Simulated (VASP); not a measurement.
# TePb (Fm-3m) in VASP: settings compared

TePb is run at these levels: PBE, HSE06; tasks: single point.

All numbers are computed with VASP 6.6.1; they aren't measurements. Logs are shortened: lines on timing, memory, paths and dates and some standing lists are left out, and cuts for length are marked.

**The experiment to reproduce.**

A printed reference work, monograph reports, for a bulk crystal of TePb at 4.2 K: band gap 0.19 eV (direct).

How close the calculation comes is told below.

## (1) The cell of the first run

Symmetry: Fm-3m, No. 225, cubic system. The conventional cell has a = 6.536 Å, b = 6.536 Å, c = 6.536 Å, α = 90.00°, β = 90.00°, γ = 90.00°. Te (site symmetry m-3m) has 6 Pb at 3.27 Å within 4.3 Å. Pb (site symmetry m-3m) has 6 Te at 3.27 Å within 4.3 Å.

## (2) Single point, PBE, non-collinear spin, zero start, spin-orbit coupling

File INCAR:

```
SYSTEM = TePb
PREC = Accurate
ENCUT = 520
EDIFF = 1E-6
ISMEAR = -1
SIGMA = 0.02
LREAL = .FALSE.
LASPH = .TRUE.
NELM = 150
ALGO = Normal
ISIF = 2
LWAVE = .FALSE.
LCHARG = .TRUE.
MAGMOM = 0 0 0 0 0 0
LORBIT = 11
LSORBIT = .TRUE.
GGA_COMPAT = .FALSE.
LORBMOM = .TRUE.
GGA = PE
LVHAR = .TRUE.
NBANDS = 32
```

File KPOINTS:

```
regular mesh
0
G
  8 8 8
  0 0 0
```

File POSCAR:

```
TePb
1.0
    0.0000000000      3.2678555438      3.2678555438
    3.2678555438      0.0000000000      3.2678555438
    3.2678555438      3.2678555438      0.0000000000
Te Pb
1 1
Direct
    0.5000000000      0.5000000000      0.5000000000
    0.0000000000      0.0000000000      0.0000000000
```

Potentials or basis: VASP PAW PBE potentials, release 64 (Te, Pb_d).

Command:

```
cat potpaw_PBE.64/Te/POTCAR potpaw_PBE.64/Pb_d/POTCAR > POTCAR
mpirun -np 1 vasp_ncl > vasp.out
```

OUTCAR:

```text
SYSTEM = TePb
   PREC = Accurate
   ENCUT = 520
   EDIFF = 1E-6
   ISMEAR = -1
   LREAL = .FALSE.
   LASPH = .TRUE.
   NELM = 150
   ISIF = 2
   LORBIT = 11
   LSORBIT = .TRUE.
   GGA = PE

 ion  position               nearest neighbor table
   1  0.500  0.500  0.500-   2 3.27   2 3.27   2 3.27   2 3.27   2 3.27   2 3.27
   2  0.000  0.000  0.000-   1 3.27   1 3.27   1 3.27   1 3.27   1 3.27   1 3.27

  LATTYP: Found a face centered cubic cell.
 ALAT       =     6.5357110876

  Lattice vectors:

 A1 = (   0.0000000000,   3.2678555438,   3.2678555438)
 A2 = (   3.2678555438,   0.0000000000,   3.2678555438)
 A3 = (   3.2678555438,   3.2678555438,   0.0000000000)

Analysis of symmetry for initial positions (statically):
=====================================================================
 Subroutine PRICEL returns:
 Original cell was already a primitive cell.

 Routine SETGRP: Setting up the symmetry group for a
 face centered cubic supercell.

 Subroutine GETGRP returns: Found 48 space group operations
 (whereof 48 operations were pure point group operations)
 out of a pool of 48 trial point group operations.

The static configuration has the point symmetry O_h .

Analysis of symmetry for dynamics (positions and initial velocities):
=====================================================================
 Subroutine PRICEL returns:
 Original cell was already a primitive cell.

 Routine SETGRP: Setting up the symmetry group for a
 face centered cubic supercell.

 Subroutine GETGRP returns: Found 48 space group operations
 (whereof 48 operations were pure point group operations)
 out of a pool of 48 trial point group operations.

The dynamic configuration has the point symmetry O_h .

Analysis of structural, dynamic, and magnetic symmetry:
=====================================================================
 Subroutine PRICEL returns:
 Original cell was already a primitive cell.

 Routine SETGRP: Setting up the symmetry group for a
 face centered cubic supercell.

 Subroutine GETGRP returns: Found 48 space group operations
 (whereof 48 operations were pure point group operations)
 out of a pool of 48 trial point group operations.

The overall configuration has the point symmetry O_h .

 Subroutine INISYM returns: Found 48 space group operations
 (whereof 48 operations are pure point group operations),
 and found     1 'primitive' translations

----------------------------------------------------------------------------------------

                                     Primitive cell

  volume of cell :      69.7941

  direct lattice vectors                    reciprocal lattice vectors
     0.000000000  3.267855544  3.267855544    -0.153005539  0.153005539  0.153005539
     3.267855544  0.000000000  3.267855544     0.153005539 -0.153005539  0.153005539
     3.267855544  3.267855544  0.000000000     0.153005539  0.153005539 -0.153005539

  length of vectors
     4.621445630  4.621445630  4.621445630     0.265013368  0.265013368  0.265013368

  position of ions in fractional coordinates (direct lattice)
     0.500000000  0.500000000  0.500000000
     0.000000000  0.000000000  0.000000000

  ion indices of the primitive-cell ions
   primitive index   ion index
                 1           1
                 2           2

----------------------------------------------------------------------------------------

 KPOINTS: regular mesh

Automatic generation of k-mesh.
 Grid dimensions read from file:
 generate k-points for:    8    8    8

 Generating k-lattice:

  Cartesian coordinates                     Fractional coordinates (reciprocal lattice)
[... 94 lines left out ...]
 NGX is ok and might be reduce to    36

 number of electron      20.0000002 magnetization       0.0000000      0.0000000      0.0000000

 number of electron      20.0000002 magnetization      -0.0000000      0.0000000      0.0000000

 number of electron      20.0000002 magnetization      -0.0000000      0.0000000     -0.0000000

 Free energy of the ion-electron system (eV)
  ---------------------------------------------------
  ext. energy  EPLUGINS =         0.00000000
  ---------------------------------------------------
  free energy    TOTEN  =        -8.05085202 eV

  energy without entropy =       -8.05068605  energy(sigma->0) =       -8.05076904

 E-fermi :   5.3087     XC(G=0):  -9.1406

 val. band max:        5.2579151542   @ k =   0.5000   0.0000   0.0000
 cond. band min:       5.3592509418   @ k =   0.5000   0.0000   0.0000
 fundamental gap:      0.1013357875
 Fermi energy:         5.3086634180

 k-point     1 :       0.0000    0.0000    0.0000
  band No.  band energies     occupation
      1     -12.9048      1.00000
      2     -12.9048      1.00000
      3     -12.9048      1.00000
      4     -12.9048      1.00000
      5     -10.3496      1.00000
      6     -10.3496      1.00000
[... 829 lines left out ...]
     31      14.9675      0.00000
     32      14.9675      0.00000

 [... further k-points ...]

------------------------ aborting loop because EDIFF is reached ----------------------------------------

  FORCE on cell =-STRESS in cart. coord.  units (eV):
  Direction    XX          YY          ZZ          XY          YZ          ZX
  --------------------------------------------------------------------------------------
  -------------------------------------------------------------------------------------
  Total        0.2363587      0.2363587      0.2363587      0.0000000      0.0000000     -0.0000000
  in kB        5.4257972      5.4257972      5.4257972      0.0000000      0.0000000     -0.0000000
  external PRESSURE =       5.4257972 kB  Pullay stress =       0.0000000 kB

 VOLUME and BASIS-vectors are now :
 -----------------------------------------------------------------------------
  energy-cutoff  :      520.00
  volume of cell :       69.79
      direct lattice vectors                 reciprocal lattice vectors
     0.000000000  3.267855544  3.267855544    -0.153005539  0.153005539  0.153005539
     3.267855544  0.000000000  3.267855544     0.153005539 -0.153005539  0.153005539
     3.267855544  3.267855544  0.000000000     0.153005539  0.153005539 -0.153005539

 POSITION                                       TOTAL-FORCE (eV/Angst)
 -----------------------------------------------------------------------------------
      3.26786      3.26786      3.26786         0.000000      0.000000     -0.000000
      0.00000      0.00000      0.00000         0.000000      0.000000      0.000000
 -----------------------------------------------------------------------------------
    total drift:                               -0.000000      0.000000      0.000000

  FREE ENERGIE OF THE ION-ELECTRON SYSTEM (eV)
  ---------------------------------------------------
  free  energy   TOTEN  =        -8.0508520223 eV

  energy  without entropy=       -8.0506860514  energy(sigma->0) =       -8.05076904

 orbital moment (x)

 # of ion     p       d       tot
 ----------------------------------------
  1        -0.000  -0.000  -0.000
  2        -0.000  -0.000  -0.000
 ----------------------------------------
           -0.000  -0.000  -0.000

 orbital moment (y)

 # of ion     p       d       tot
 ----------------------------------------
  1        -0.000  -0.000  -0.000
  2        -0.000  -0.000  -0.000
 ----------------------------------------
           -0.000  -0.000  -0.000

 orbital moment (z)

 # of ion     p       d       tot
 ----------------------------------------
  1         0.000   0.000   0.000
  2         0.000   0.000   0.000
 ----------------------------------------
            0.000   0.000   0.000

 Spin-Orbit-Coupling matrix elements

 Ion:    1  E_soc:     -0.2161850
 l=   1
     0.0000000    -0.0360654    -0.0360654
    -0.0360654     0.0000000    -0.0360654
    -0.0360654    -0.0360654     0.0000000
 l=   2
     0.0000000    -0.0000087     0.0000000    -0.0000087     0.0000433
    -0.0000087     0.0000000     0.0000325    -0.0000087     0.0000108
     0.0000000     0.0000325     0.0000000     0.0000325     0.0000000
    -0.0000087    -0.0000087     0.0000325     0.0000000     0.0000108
     0.0000433     0.0000108     0.0000000     0.0000108     0.0000000
 l=   3
     0.0000000     0.0000000     0.0000000     0.0000000     0.0000000     0.0000000     0.0000000
     0.0000000     0.0000000     0.0000000     0.0000000     0.0000000     0.0000000     0.0000000
     0.0000000     0.0000000     0.0000000     0.0000000     0.0000000     0.0000000     0.0000000
     0.0000000     0.0000000     0.0000000     0.0000000     0.0000000     0.0000000     0.0000000
     0.0000000     0.0000000     0.0000000     0.0000000     0.0000000     0.0000000     0.0000000
     0.0000000     0.0000000     0.0000000     0.0000000     0.0000000     0.0000000     0.0000000
     0.0000000     0.0000000     0.0000000     0.0000000     0.0000000     0.0000000     0.0000000

 Ion:    2  E_soc:     -0.8929613
 l=   1
     0.0000000    -0.0815816    -0.0815816
    -0.0815816     0.0000000    -0.0815816
    -0.0815816    -0.0815816     0.0000000
 l=   2
     0.0000000    -0.0134438     0.0000000    -0.0134438    -0.0538014
    -0.0134438     0.0000000    -0.0403511    -0.0134438    -0.0134504
     0.0000000    -0.0403511     0.0000000    -0.0403511     0.0000000
    -0.0134438    -0.0134438    -0.0403511     0.0000000    -0.0134504
    -0.0538014    -0.0134504     0.0000000    -0.0134504     0.0000000
 l=   3
     0.0000000     0.0000000     0.0000000     0.0000000     0.0000000     0.0000000     0.0000000
     0.0000000     0.0000000     0.0000000     0.0000000     0.0000000     0.0000000     0.0000000
     0.0000000     0.0000000     0.0000000     0.0000000     0.0000000     0.0000000     0.0000000
     0.0000000     0.0000000     0.0000000     0.0000000     0.0000000     0.0000000     0.0000000
     0.0000000     0.0000000     0.0000000     0.0000000     0.0000000     0.0000000     0.0000000
     0.0000000     0.0000000     0.0000000     0.0000000     0.0000000     0.0000000     0.0000000
     0.0000000     0.0000000     0.0000000     0.0000000     0.0000000     0.0000000     0.0000000

 total charge

# of ion       s       p       d       tot
------------------------------------------
    1        1.377   1.982   0.017   3.376
    2        1.453   0.586   9.832  11.870
--------------------------------------------------
tot          2.830   2.568   9.848  15.246

 magnetization (x)

# of ion       s       p       d       tot
------------------------------------------
    1        0.000   0.000  -0.000   0.000
    2       -0.000  -0.000   0.000  -0.000
--------------------------------------------------
tot         -0.000  -0.000  -0.000  -0.000

 magnetization (y)

# of ion       s       p       d       tot
------------------------------------------
    1        0.000   0.000  -0.000  -0.000
    2        0.000   0.000   0.000   0.000
--------------------------------------------------
tot          0.000   0.000  -0.000   0.000

 magnetization (z)

# of ion       s       p       d       tot
------------------------------------------
    1        0.000   0.000   0.000   0.000
    2        0.000  -0.000   0.000  -0.000
--------------------------------------------------
tot          0.000  -0.000   0.000   0.000
```

Wall time 71 s (1 thread of Intel Xeon 6975P-C (Granite Rapids), shared host); peak memory 0.43 GiB.

Results:

| Property | Result |
| --- | --- |
| Free energy | -8.0509 eV |
| Pressure | 0.5 GPa |
| Net moment | 0.00 μB per cell |
| Valence electrons inside the program's atomic spheres | Te 3.38; Pb 11.87 |

Moments on the atoms (μB; x, y, z):
```
Te  0.00 0.00 0.00
Pb  0.00 0.00 0.00
```

## (3) Single point, HSE06

This run uses another cell than the first one, of 34.62 Å³/atom.

File POSCAR:

```
TePb
1.0
    0.0000000000      3.2593249680      3.2593249680
    3.2593249680      0.0000000000      3.2593249680
    3.2593249680      3.2593249680      0.0000000000
Te Pb
1 1
Direct
    0.5000000000      0.5000000000      0.5000000000
    0.0000000000      0.0000000000      0.0000000000
```

File INCAR.step1:

```
PREC = Accurate
ENCUT = 520
EDIFF = 1E-5
ISMEAR = -1
SIGMA = 0.02
LREAL = F
LASPH = T
NELM = 60
ALGO = Normal
ISIF = 2
LWAVE = T
LCHARG = F
NBANDS = 17
GGA = PE
```

File INCAR.step2:

```
PREC = Accurate
ENCUT = 520
EDIFF = 1E-7
ISMEAR = -1
SIGMA = 0.02
LREAL = F
LASPH = T
NELM = 60
ALGO = Normal
ISIF = 2
LWAVE = F
LCHARG = F
GGA = PE
LHFCALC = T
HFSCREEN = 0.2079
PRECFOCK = Normal
NBANDS = 17
ISTART = 1
```

File KPOINTS:

```
regular mesh
0
Gamma
  4 4 4
```

Potentials or basis: VASP PAW PBE potentials, release 64 (Te, Pb_d).

Command:

```
cat potpaw_PBE.64/Te/POTCAR potpaw_PBE.64/Pb_d/POTCAR > POTCAR
cp INCAR.step1 INCAR
mpirun -np 1 vasp_std > vasp.out
cp INCAR.step2 INCAR
mpirun -np 1 vasp_std > vasp.out
```

Wall time 9.3 min (1 thread of Intel Xeon 6975P-C (Granite Rapids), shared host); peak memory 0.32 GiB.

It converged, with:

```yaml
Free_energy: -8.9691 eV
Pressure: -0.2 GPa
Band_gap_on_the_k_mesh: 1.15 eV
```

Levels at points of the mesh, in eV from the valence-band top:
| k point | band 8 | band 9 | band 10 | band 11 | band 12 | band 13 |
| --- | --- | --- | --- | --- | --- | --- |
| (0.00, 0.00, 0.00) | -1.47 | -1.47 | -1.47 | 4.74 | 4.74 | 4.74 |
| (0.50, 0.00, 0.00) | -1.01 | -1.01 | 0.00 | 1.15 | 1.73 | 1.73 |
| (0.50, 0.50, 0.00) | -4.84 | -3.01 | -3.01 | 3.83 | 6.18 | 6.18 |

Caveat: the PAW data sets were made with another functional, which shifts forces and pressure a little; spin-orbit coupling is left out, which moves the levels of the heavy elements.

## (4) How close it comes

Step 3. Measured gap of TePb: 0.19 eV (direct; 4.2 K; a printed reference work, monograph). This calculation gives 1.15 eV (+0.96 eV). Spin-orbit coupling on Pb, Te is left out. The value is that of HSE06 on a finite k mesh, which can miss the band edges, without temperature or zero-point motion.
